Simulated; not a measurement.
**RbAsF₆, a known structure type with other elements, at an estimated volume**

```
As Rb F
1.0
     3.66003    2.11918    2.51589
    -3.62318    2.08125    2.49396
    -0.01442   -4.20606    2.50969
As Rb F
1 1 6
Direct
  0.98765 0.99376 0.01673
  0.49671 0.50335 0.46654
  0.72448 0.77266 0.10823
  0.13147 0.73152 0.79523
  0.82321 0.11696 0.72757
  0.30954 0.23513 0.90167
  0.90946 0.27565 0.20324
  0.21454 0.90075 0.29732
```

Method: r2SCAN, no spin polarisation; PAW, plane waves to 500 eV, 4×4×4 (shifted by 0, 0.5, 0.5 steps) mesh, fermi-dirac occupations (width 0.1 eV), atoms fixed.

What do density and ELF say about some of the short contacts?

As–F at 1.67 Å: least valence density 1.37 e/Å³ and ELF 0.58 there. Rb–F at 2.58 Å: least valence density 0.16 e/Å³ and ELF 0.04 there, a closed-shell (ionic or weak) contact. These are pseudo-fields; inside the PAW spheres they differ from the all-electron ones.

What is the character of the valence top and the conduction bottom?

Within 0.7 eV of the edges, the states project mainly on F p (99 %) below the gap and on F p (48 %) and As s (44 %) above it.

Which atom feels the largest force, and which way?

The largest is on As1: 5.47 eV/Å, components (3.64, 3.97, 0.94). It makes 125° with the line to a nearest neighbour, F7 at 1.67 Å.

Metal or insulator? Give the gap.

The gap on the k mesh is 4.47 eV; the mesh may miss the band edges, so the true gap of this level can be smaller.

What does the stress say?

The pressure is -2.5 GPa (compression positive), so with the atoms held at these fractions the cell would first shrink; the forces are large, so a full relaxation may end otherwise. The principal stresses -7.2, -2.5, 2.1 GPa differ, so its shape would change too.

Is it stable against the elements?

-2.49 eV an atom against the elements' usual phases (free molecules for gases, crystals otherwise, with no correction for O₂ or N₂), so it is bound against them; other compounds may still compete. Relaxing would lower it.

Origin: a known structure type with other elements, at an estimated volume, so it need not be a known compound. Caveats: an odd or shifted mesh can miss the band edges, so this level's true gap may be smaller; atoms or cell far from equilibrium.

The run behind this (8 atoms in its input) took 40 s of wall time on one thread (processor not recorded). The program was a development build.
